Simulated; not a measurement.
Method: DFT PBE, scalar-relativistic, plane waves, PAW. Several structures of Ca₂TaO₃ were relaxed, and the powder pattern of one of them was computed from 10° to 70° in 2θ (λ = 1.5406 Å; lines under 1 % are left out).

Cu Kα1 powder pattern (kinematic, no thermal factors).
```
2θ (°)  relative intensity
 10.44                 100
 20.98                  21
 31.69                  20
 32.27                  24
 34.01                  70
 38.81                  89
 42.70                   4
 45.86                  19
 54.14                   2
 54.52                  32
 57.55                  22
 58.66                  10
 61.94                   8
 64.45                  13
 66.20                   5
 67.20                  15
 67.53                   3
 68.56                  10
```

**Question.** Which structure gives it?
A.

```
Ca Ta O
1.0
     3.14517    0.00000    0.00000
    -1.57258    2.72380    0.00000
     0.00000    0.00000   17.93012
Ca Ta O
4 2 6
Direct
  0.00000 0.00000 0.25172
  0.00000 0.00000 0.58287
  0.00000 0.00000 0.41713
  0.00000 0.00000 0.74828
  0.00000 0.00000 0.91664
  0.00000 0.00000 0.08336
  0.33333 0.66667 0.00000
  0.33333 0.66667 0.33375
  0.33333 0.66667 0.66625
  0.66667 0.33333 0.16654
  0.66667 0.33333 0.50000
  0.66667 0.33333 0.83346
```

B.

```
Ca Ta O
1.0
     3.20065    0.00000    0.00000
    -1.60033    2.77185    0.00000
     0.00000    0.00000    8.46329
Ca Ta O
2 1 3
Direct
  0.66667 0.33333 0.67008
  0.33333 0.66667 0.32992
  0.00000 0.00000 0.00000
  0.66667 0.33333 0.16416
  0.33333 0.66667 0.83584
  0.00000 0.00000 0.50000
```

C.

```
Ca Ta O
1.0
     2.81537    1.62546    3.02569
    -2.81537    1.62546    3.02569
     0.00000   -3.25091    3.02569
Ca Ta O
2 1 3
Direct
  0.16600 0.16600 0.16600
  0.83400 0.83400 0.83400
  0.50000 0.50000 0.50000
  0.50000 0.00000 0.50000
  0.00000 0.50000 0.50000
  0.50000 0.50000 0.00000
```

**Answer.** B. Its strongest line, at 2θ = 10.44°, has d = λ/(2 sin θ) = 8.463 Å and is the (0 0 1) reflection of the conventional P-3m1 cell with a = 3.201 Å, c = 8.463 Å. The others have their strongest lines at 45.0° (A); 20.7° (C).

The cells needn't be stable.
